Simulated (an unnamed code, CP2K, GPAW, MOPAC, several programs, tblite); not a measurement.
Many methods on one cell: AgF (CsCl type)

AgF built on the CsCl prototype, relaxed with r2SCAN in the unnamed code, was computed with several methods. The symmetry is Pm-3m (No. 221, cubic); a = 2.976 Å in the conventional setting, 13.17 Å³ an atom. Ag is surrounded by 8 F at 2.58 Å; F is surrounded by 8 Ag at 2.58 Å. The calculation is spin-unpolarised, and the structure need not be a phase that has been made.

```xyz
2
Lattice="2.9756 0.0000 0.0000 0.0000 2.9756 0.0000 0.0000 0.0000 2.9756" Properties=species:S:1:pos:R:3 pbc="T T T"
Ag    0.0000    0.0000    0.0000
F     1.4878    1.4878    1.4878
```

Gaps and times are for a single point on this cell; volume and bulk modulus come from each method's own relaxation or energy curve at fixed shape. Times are rough, from shared hosts (Arm Neoverse V2), and each method has its own mesh and cell size. PM6 (MOPAC) and PM7 (MOPAC): levels, charges or heat of formation failed a check of plausibility, so no values are given. A star marks a curve whose lowest point is an end point. PM6 (MOPAC), PM7 (MOPAC), GFN1-xTB (tblite), GFN2-xTB (tblite) treat a cluster of cells at its zone centre, which samples few k points: where these miss a band edge, the gap comes out too large for that reason alone. Gaps from k meshes are read at a limited set of points (mesh, symmetry points, PBE's band edges), so each method's own least gap may be somewhat smaller. xTB and the PM methods were fitted mostly to molecules, and can miss a solid's gap by electronvolts. Minimal bases can be far off for gaps. d marks a direct gap, i an indirect one (no mark: not told apart), a dash a value that wasn't computed or didn't pass its checks.

```tsv
method	kind	gap (eV)	own volume (Å³/atom)	bulk modulus (GPa)	atoms computed	processor time
light PBE (260 eV and a coarse mesh)	light plane-wave	overlap 0.45	–	–	2	0.8 s
PBE	semilocal	overlap 0.56	13.98	74	2	1.6 s
GFN1-xTB (tblite)	tight binding	1.48	13.33	116	54	–
r2SCAN	semilocal	0.04 i	13.17	94	2	3 s
GFN2-xTB (tblite)	tight binding	0.23	–	–	54	–
PBE/SZV (CP2K)	small basis	overlap 0.41	14.59*	68*	2	–
PBE/DZVP (CP2K)	small basis	overlap 0.53	14.06	70	2	–
PBE/single zeta (GPAW)	small basis	overlap 0.39	–	–	2	–
PM6 (MOPAC)	semi-empirical	–	–	–	54	–
PM7 (MOPAC)	semi-empirical	–	–	–	54	–
```

Volumes against r2SCAN's: PBE +6.1 %, GFN1-xTB (tblite) +1.2 %, PBE/DZVP (CP2K) +6.7 %.

With PBE the bands overlap or touch, or nearly. Semilocal functionals can close a real gap, so this doesn't show a metal; small gaps of other methods may in turn close between the points read or with spin-orbit coupling, and the solid may be a semimetal.

The runs are scalar-relativistic, without spin-orbit coupling.
